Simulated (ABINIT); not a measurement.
ScB:

```
CELL_PARAMETERS angstrom
2.70630 0.00000 0.00000
0.00000 2.70630 0.00000
0.00000 0.00000 3.53916
ATOMIC_POSITIONS crystal
Sc 0.50000 0.50000 0.50000
B 0.00000 0.00000 0.00000
```

The cell was built by a generator and needn't be a form met in nature.

```yaml
Program: ABINIT 10.8.3 (patched build)
Task: relaxation of cell and atoms
Functional: PBE
Potentials_or_basis: JTH PAW PBE v2.0
Cutoff: 408 eV
k_mesh: 10 × 10 × 8
Occupations: fermi-dirac, width 0.05 eV
Spin: no spin polarisation
```

At the start: pressure -0.7 GPa; volume 12.96 Å³/atom.

Question: How do energy, volume and symmetry change on relaxing?

Answer: Over 10 steps the energy falls by 115.3 meV/atom and the volume is 13.02 Å³/atom (+0.4 %); space group Pm-3m (No. 221, to 0.05 Å).

The path:
| step | energy change (eV) | largest force (eV/Å) | pressure (GPa) | volume (Å³) |
| --- | --- | --- | --- | --- |
| 1 | 0.0000 | 0.0000 | -0.68 | 25.92 |
| 2 | -0.0445 | 0.0000 | -0.22 | 25.86 |
| 3 | -0.2005 | 0.0000 | 2.30 | 25.54 |
| 4 | -0.2201 | 0.0000 | 2.14 | 25.58 |
| 5 | -0.2293 | 0.0000 | 1.36 | 25.76 |
| 6 | -0.2289 | 0.0000 | 0.48 | 25.94 |
| 7 | -0.2302 | 0.0000 | 0.33 | 25.97 |
| 8 | -0.2298 | 0.0000 | 0.06 | 26.02 |
| 9 | -0.2307 | 0.0000 | 0.06 | 26.02 |
| 10 | -0.2307 | 0.0000 | 0.02 | 26.03 |

Final structure:
```
Sc B
1.0
     2.95005    0.00000    0.00000
     0.00000    2.95005    0.00000
     0.00000    0.00000    2.99110
Sc B
1 1
Direct
  0.50000 0.50000 0.50000
  0.00000 0.00000 0.00000
```

The PBE cell relaxation behind this (2 atoms in its input) took 3.5 min of wall time on one thread of Arm Neoverse V1. Command: `abinit run.abi > log 2>&1`. The host was shared with other jobs.
